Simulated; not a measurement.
# MnO: one input, then a changed one

The cell was built from the rocksalt type and relaxed in the same program; it needn't be a known or the stable phase. The listed cell was then made from it by scaling, straining or moving an atom.

First run: DFT, PBE, PAW with the program's default frozen-core files, scalar-relativistic.

Command: `dft run input.yaml --threads 1 --pin off --max-ram 3072MiB --backend cpu --events-out ev --progress --plain --runs-dir out` The run took about 15 s on 1 thread of a shared machine.

```yaml
crystal:
  lattice:
    - [0.0, 2.1978370907, 2.2641007882]
    - [2.1978370907, 0.0, 2.2641007882]
    - [2.1978370907, 2.1978370907, 0.0]
  atoms:
    - { symbol: Mn, position: [0.0, 0.0, 0.0], spin: 4.0 }
    - { symbol: O, position: [0.5, 0.5, 0.5] }
magnetization:
  spin_polarized: true
kpoints:
  mp_grid: { grid: [13, 13, 13] }
scf:
  occupations: { method: fermi_dirac, width: 0.05 }
hamiltonian:
  xc: pbe
  pseudopotentials: { kind: paw }
output:
  forces: true
  stress: true
  eigenvalues: true
  efg: { contact_densities: true }
```

Result: converged; pressure 0.10 GPa; moment 4.74 μB; 11 SCF iterations.

Semilocal functionals without U often leave such compounds metallic or with too small a gap, and the real magnetic order may differ.

The input is then changed:

```diff
@@ -10,5 +10,5 @@
   spin_polarized: true
 kpoints:
-  mp_grid: { grid: [13, 13, 13] }
+  mp_grid: { grid: [9, 9, 9], shift: [0.5, 0.5, 0.5] }
 scf:
   occupations: { method: fermi_dirac, width: 0.05 }
```

Question: What does the second run give?

Answer: It converged; energy at zero smearing -0.1 meV/atom from the first run; pressure 0.34 GPa; moment 4.75 μB; 11 SCF iterations.
